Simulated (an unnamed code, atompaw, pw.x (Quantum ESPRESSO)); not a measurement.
# From atom to crystal: PAW (atompaw) potential for hydrogen

hydrogen, PAW, made with atompaw 4.2.0.5 (PBE, scalar-relativistic). Core none, reference 1s1. Waves: 1s (bound): rc 1.25 bohr; 1s channel at 0.55 Ry: rc 1.25 bohr; 2p channel at 0.35 Ry: rc 1.25 bohr; 2p channel at 2 Ry: rc 1.25 bohr. Local part: bessel scheme, radius 1.00 bohr. Core correction: none. Augmentation charge: besselshape compensation charge, radius 1.00 bohr; PAW radius 1.25 bohr; waves and projectors: custom rrkj gramschmidtortho.

Atomic tests: cutoffs needed: 15 Ry and 25 Ry (the cutoffs (Ry, on a coarse ladder) from which the occupation-weighted sum of valence levels, in a spherical-Bessel basis at the reference potential, stays within 10 and 1 mRy of its value at 400 Ry); ghost test: no extra level below or beside the all-electron valence levels (s, p, d, f tested) (spherical-Bessel basis up to 400 Ry, 20 bohr box); lowest eigenvalue of the overlap operator: 0.99 (s channel).

Crystal test: fcc H in pw.x 7.5, no spin, 18³ k-points, Fermi–Dirac smearing 0.01 Ry, cutoffs 40/400 Ry. The reference is all-electron LAPW (unnamed code) with the same functional, mesh and smearing; V0 and B0 come from Birch–Murnaghan fits to the pressures at five volumes. Errors are pseudo minus all-electron; Δ is the rms difference of the E(V) curves that follow from these fits, minima aligned, over ±6 % about the mean V0. Mesh and smearing are coarse, so the numbers serve the comparison and aren't converged zero-temperature values; the lattice is a test structure that the element need not adopt.

| V (Å³/atom) | P all-electron (GPa) | P pseudo (GPa) |
| --- | --- | --- |
| 2.826 | 5.78 | 6.01 |
| 2.901 | 2.63 | 2.84 |
| 2.975 | -0.20 | -0.01 |
| 3.049 | -2.74 | -2.57 |
| 3.124 | -5.03 | -4.87 |

All-electron: a0 = 2.282 Å (V0 = 2.97 Å³/atom), B0 = 107.9 GPa.

Pseudopotential: mean pressure error (GPa): +0.19; a0 (Å): 2.283; a0 error (%): +0.06; B0 error (%): +0.1; Δ (meV/atom): 0.1.

**Question.** At the middle volume, how do free energy and pressure move when the wave cutoff is lowered (ecutrho held at 400 Ry)?

**Answer.**

```
cutoff (Ry)  shift of F (meV/atom)  shift of P (GPa)
         18                  +52.6             -7.17
         24                  +13.1             -2.25
         32                   +0.9             -0.23
```

The run at the middle volume (195 k-points, 4 iterations) took about 1.5 s on one core of a shared host (Intel(R) Xeon(R) 6975P-C, 192 threads, 378 GiB, load 48).
